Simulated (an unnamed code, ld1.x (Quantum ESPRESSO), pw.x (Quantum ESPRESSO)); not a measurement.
**Hf (Z = 72): does the TM potential hold in the solid?**

hafnium (Hf), norm-conserving Troullier–Martins (Kleinman–Bylander form), made with ld1.x (Quantum ESPRESSO) 7.5 (PBE, scalar-relativistic). Core [Xe] 4f14, reference 5d2 6s2 6p0. Waves: 6s (bound): rc 2.05 bohr; 6p (bound, empty): rc 4.20 bohr; 5d (bound): rc 2.45 bohr. Local part: all-electron potential smoothed inside 4.10 bohr (lloc = -2). Core correction: Bessel-smoothed model core inside 1.60 bohr.

Atomic tests: cutoffs needed: 21 Ry and 50 Ry (the cutoffs (Ry, on a coarse ladder) from which the occupation-weighted sum of valence levels, in a spherical-Bessel basis at the reference potential, stays within 10 and 1 mRy of its value at 400 Ry); ghost test: ghost state, extra bound levels that the all-electron valence spectrum of the same l lacks: s at -88.5 eV; a true bound ghost makes a file unfit for plane-wave use (spherical-Bessel basis up to 400 Ry, 20 bohr box); configuration tests: 1 of 7 tests not solved or not reliable.

Crystal test: bcc Hf in pw.x 7.5, no spin, 13³ k-points, Fermi–Dirac smearing 0.01 Ry, cutoffs 60/240 Ry. The reference is all-electron LAPW (unnamed code) with the same functional, mesh and smearing; V0 and B0 come from Birch–Murnaghan fits to the pressures at five volumes. Errors are pseudo minus all-electron; Δ is the rms difference of the E(V) curves that follow from these fits, minima aligned, over ±6 % about the mean V0. Mesh and smearing are coarse, so the numbers serve the comparison and aren't converged zero-temperature values; the lattice is a test structure that the element need not adopt.

All-electron: a0 = 3.553 Å (V0 = 22.42 Å³/atom), B0 = 98.4 GPa.

Question: How far does the potential miss the all-electron equation of state?

Answer: mean pressure error (GPa): +41.04. The pressure does not cross zero within the volumes sampled, so no fit is given. The largest radius (4.20 bohr) exceeds half the bond length (2.90 bohr), so the spheres overlap, which is one possible source of error among others. This is a poor potential for the solid. Note: ghost state, extra bound levels that the all-electron valence spectrum of the same l lacks: s at -88.5 eV. A true bound ghost makes a file unfit for plane-wave use. Atomic configuration tests: 1 of 7 tests not solved or not reliable.

```json
{"V (Å³/atom)": "21.255", "P all-electron (GPa)": "5.72", "P pseudo (GPa)": "48.03"}
{"V (Å³/atom)": "21.815", "P all-electron (GPa)": "2.83", "P pseudo (GPa)": "44.51"}
{"V (Å³/atom)": "22.374", "P all-electron (GPa)": "0.21", "P pseudo (GPa)": "41.25"}
{"V (Å³/atom)": "22.933", "P all-electron (GPa)": "-2.14", "P pseudo (GPa)": "38.27"}
{"V (Å³/atom)": "23.493", "P all-electron (GPa)": "-4.26", "P pseudo (GPa)": "35.53"}
```

Question: At the middle volume, how do free energy and pressure move when the wave cutoff is lowered (ecutrho kept at four times it)?

Answer:

| cutoff (Ry) | shift of F (meV/atom) | shift of P (GPa) |
| --- | --- | --- |
| 27 | +4340.3 | -43.55 |
| 36 | +2865.2 | +0.34 |
| 48 | +1143.3 | -50.65 |

Input at the middle volume:

```
&control
  calculation='scf', prefix='x', pseudo_dir='./', outdir='./tmp', tstress=.true., disk_io='low'
/
&system
  ibrav=0, nat=1, ntyp=1, ecutwfc=60, ecutrho=240, nbnd=9,
  occupations='smearing', smearing='fd', degauss=0.01
/
&electrons
  conv_thr=1e-09, mixing_beta=0.4, electron_maxstep=70
/
ATOMIC_SPECIES
Hf 1.0 Hf.UPF
CELL_PARAMETERS angstrom
  -1.77512067 1.77512067 1.77512067
  1.77512067 -1.77512067 1.77512067
  1.77512067 1.77512067 -1.77512067
ATOMIC_POSITIONS crystal
Hf 0.0000 0.0000 0.0000
K_POINTS automatic
13 13 13 0 0 0
```

```bash
pw.x < Hf.scf.in > Hf.scf.out
```

Lines of the output:

```
Message from routine setup:
     using ibrav=0 with symmetry is DISCOURAGED, use correct ibrav instead
     lattice parameter (alat)  =       5.8102  a.u.
     unit-cell volume          =     150.9872 (a.u.)^3
     number of electrons       =         4.00
     number of Kohn-Sham states=            9
     kinetic-energy cutoff     =      60.0000  Ry
     charge density cutoff     =     240.0000  Ry
     scf convergence threshold =      1.0E-09
     Exchange-correlation= PBE
     number of k points=    84  Fermi-Dirac smearing, width (Ry)=  0.0100
     iteration #  1     ecut=    60.00 Ry     beta= 0.40
     total energy              =     -45.05262395 Ry
     estimated scf accuracy    <       0.49341436 Ry
     iteration #  2     ecut=    60.00 Ry     beta= 0.40
     total energy              =     -44.96036545 Ry
     estimated scf accuracy    <       0.14631892 Ry
     iteration #  3     ecut=    60.00 Ry     beta= 0.40
     total energy              =     -44.97262260 Ry
     estimated scf accuracy    <       0.00047654 Ry
     iteration #  4     ecut=    60.00 Ry     beta= 0.40
     total energy              =     -44.97262903 Ry
     estimated scf accuracy    <       0.00010215 Ry
     iteration #  5     ecut=    60.00 Ry     beta= 0.40
     total energy              =     -44.97263452 Ry
     estimated scf accuracy    <       0.00000046 Ry
     iteration #  6     ecut=    60.00 Ry     beta= 0.40
     total energy              =     -44.97263463 Ry
     estimated scf accuracy    <          8.0E-09 Ry
     iteration #  7     ecut=    60.00 Ry     beta= 0.40
     total energy              =     -44.97263463 Ry
     estimated scf accuracy    <          2.8E-09 Ry
     iteration #  8     ecut=    60.00 Ry     beta= 0.40
     the Fermi energy is     8.0061 ev
!    total energy              =     -44.97263463 Ry
     estimated scf accuracy    <          1.5E-11 Ry
     smearing contrib. (-TS)   =      -0.00263215 Ry
     The total energy is F=E-TS. E is the sum of the following terms:
     one-electron contribution =      -5.08982529 Ry
     hartree contribution      =       0.58787983 Ry
     xc contribution           =     -31.78898776 Ry
     ewald contribution        =      -8.67906927 Ry
     convergence has been achieved in   8 iterations
          total   stress  (Ry/bohr**3)                   (kbar)     P=      412.53
```

The run at the middle volume (84 k-points, 8 iterations) took about 10 s on one core of a shared host (Neoverse-V1, 32 threads, 247 GiB, load 20).
